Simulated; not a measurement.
**The Na–Mo system**

Computed with DFT PBE, scalar-relativistic, plane waves, PAW. Settings: cutoff 420 eV, Γ-centred meshes spaced at most about 0.3 Å⁻¹, and about 0.25 Å⁻¹ or finer for metals (2π included), Gaussian smearing. Spin is collinear in cells that carry moments; the others ran without spin or lost their moments.

The zero of energy is the elements' standard structures at the same level; no fitted shifts are applied.

Temperature and zero-point effects are left out. The magnetic state reached may not be the lowest.

Database cells and invented structures were relaxed alike (other known phases may be missing); the table has the lowest at each composition (cells that fell apart into unbonded atoms are left out). The lowest database cell of Na (-0.001) lies slightly below the reference, and the hull starts from that value.

```tsv
phase	lowest structure	reached from	V (Å³/atom)	ΔE_f (eV/atom)	above hull (eV/atom)	gap on mesh (eV)	sum of site moments (μB/atom)
Na3Mo	Im-3m (No. 229)	random cell	32.8	1.223	1.225	0.00	0.96
Na2Mo	P6/mmm (No. 191)	MgGa2 type (P6_3/mmc), changed on relaxing	22.0	1.052	1.053	0.00	-
NaMo3	R-3c (No. 167)	AlF3 type (R-3c)	16.6	0.960	0.960	0.00	-
NaMo6	Pm-3m (No. 221)	DyB6 type (Pm-3m)	32.2	2.065	2.065	0.00	-
```

No compound lies below the elements; the nearest is NaMo3 at 0.960 eV/atom.

NaMo3 in this cell would release 0.96 eV/atom by parting into 25.0 % Na + 75.0 % Mo (shares of atoms). Na2Mo in this cell would release 1.05 eV/atom by parting into 66.7 % Na + 33.3 % Mo (shares of atoms). Na3Mo in this cell would release 1.22 eV/atom by parting into 75.0 % Na + 25.0 % Mo (shares of atoms). Some types were kept out of the candidates beforehand, so the set may lack a known form.
